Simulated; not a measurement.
The calculation used DFT PBE, scalar-relativistic, plane waves, PAW. All cells share a 420 eV cutoff and Γ-centred k meshes spaced at most about 0.3 Å⁻¹ (about 0.25 or finer for metals, 2π included). No spin polarisation.

Each guess is relaxed in cell and atoms at zero pressure, on a coarse mesh first where it starts far from rest and then on a converged one. The steps can't lower the symmetry of the start, but it can rise. Energies are static (0 K, no zero-point motion).

Two unrelaxed guesses for InGaPb₃:

A.

```
CELL_PARAMETERS angstrom
3.63641 2.09948 3.07735
-3.63641 2.09948 3.07735
0.00000 -4.19897 3.07735
ATOMIC_POSITIONS crystal
In 0.53943 0.53943 0.53943
Ga 0.01000 0.01000 0.01000
Pb 0.50693 0.99874 0.50693
Pb 0.50693 0.50693 0.99874
Pb 0.99874 0.50693 0.50693
```

B.

```
CELL_PARAMETERS angstrom
4.75606 0.00000 0.00000
0.00000 4.75606 0.00000
0.00000 0.00000 4.94736
ATOMIC_POSITIONS crystal
In 0.50000 0.50000 0.50000
Ga 0.00000 0.00000 0.00000
Pb 0.00000 0.00000 0.50000
Pb 0.50000 0.00000 0.00000
Pb 0.00000 0.50000 0.00000
```

Question: Do they relax into the same structure? If not, which is lower?

Answer: No. A ends lower, by 106 meV/atom. A: R3m at 28.2 Å³/atom → R3m at 33.8 Å³/atom; B: P4/mmm at 22.4 Å³/atom → Pm-3m (antiperovskite type) at 34.7 Å³/atom. Counting all near atoms (those within 1.25 times the shortest distance at each site; a plus sign parts nearer from farther groups), the end of A has In 1+6, Ga 4, Pb 7 and the end of B has In 12+8, Ga 6, Pb 2. End of A. Conventional cell: a = 9.631 Å, c = 6.305 Å. In has 1 Ga at 2.71 Å and 6 Pb at 3.12–3.25 Å; Ga has 1 In at 2.71 Å and 3 Pb at 2.84 Å; Pb has 1 Ga at 2.84 Å, 2 In at 3.12–3.25 Å and 4 Pb at 3.53 Å. End of B. Conventional cell: a = 5.580 Å. Around In lie 12 Pb at 3.95 Å; Ga has 6 Pb at 2.79 Å; Pb has 2 Ga at 2.79 Å, 4 In at 3.95 Å and 8 Pb at 3.95 Å.

Ends held by symmetry can be saddle points. Even the lowest of the cells shown lies +0.23 eV/atom against the elements. These runs have no spin–orbit coupling, which can matter for Pb. Some structure types and database cells were kept out of the candidates from the start, so a known form may be missing.
